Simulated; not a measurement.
## Formation energy of LuP in the zincblende structure

The computed numbers are results of PBE, scalar-relativistic (no spin polarisation) in a plane-wave PAW code at 420 eV, Γ-centred 10×10×10 mesh, 0.05 eV Gaussian smearing; PAW files: the program's generated set soft_2.

This is a trial structure: such lanthanide and actinide compounds mostly take the rock-salt structure.

It takes space group F-43m (No. 216, cubic). The conventional cell has a = 6.161 Å, b = 6.161 Å, c = 6.161 Å, α = 90.00°, β = 90.00°, γ = 90.00°. Around Lu (site symmetry -43m) lie 4 P at 2.67 Å. Around P (site symmetry -43m) lie 4 Lu at 2.67 Å. (Neighbours are counted to 15 % beyond the shortest distance.)

The elements were computed in their standard states with the same datasets, cutoff and functional. Absolute energies hang on the potentials; compare differences alone.

Energy of the relaxed cell (2 atoms, smearing extrapolated to zero): -15490.192 eV. Elements, in eV/atom: Lu -14732.426, P -755.674.

Problem. What is the formation energy?

Solution. [-15490.192 − (1 × -14732.426 + 1 × -755.674)] / 2 = -1.05 eV/atom, or -101 kJ per mole of atoms.

The value is for 0 K, without zero-point energy. A negative value shows stability against the elements alone, not against other compounds or structures.

Bader charges against formal ones: Lu +1.74 (+3), P −1.74 (−3). The cations give up 58 % of the formal charge; Bader charges stay under formal ones because the anions' density reaches into the cations' basins, the more so the higher the formal charge and the softer the anion.

Formal charges Lu³⁺, P³⁻ balance and leave closed shells on every ion, so a band insulator is expected, and the gap is 1.69 eV.

Semilocal functionals underestimate band gaps, commonly by a third or more. No spin–orbit coupling, a notable omission for heavy elements.

The PBE single point behind this (2 atoms in its input) needed 25 s of wall time on 2 threads of Arm Neoverse V1, with a peak memory of 0.4 GiB. The command was `dft run input.yaml --threads 2 --pin off --max-ram 2662MiB --backend cpu --events-out ev --progress --plain --runs-dir out`. The host was shared with other jobs. The program was a development build.
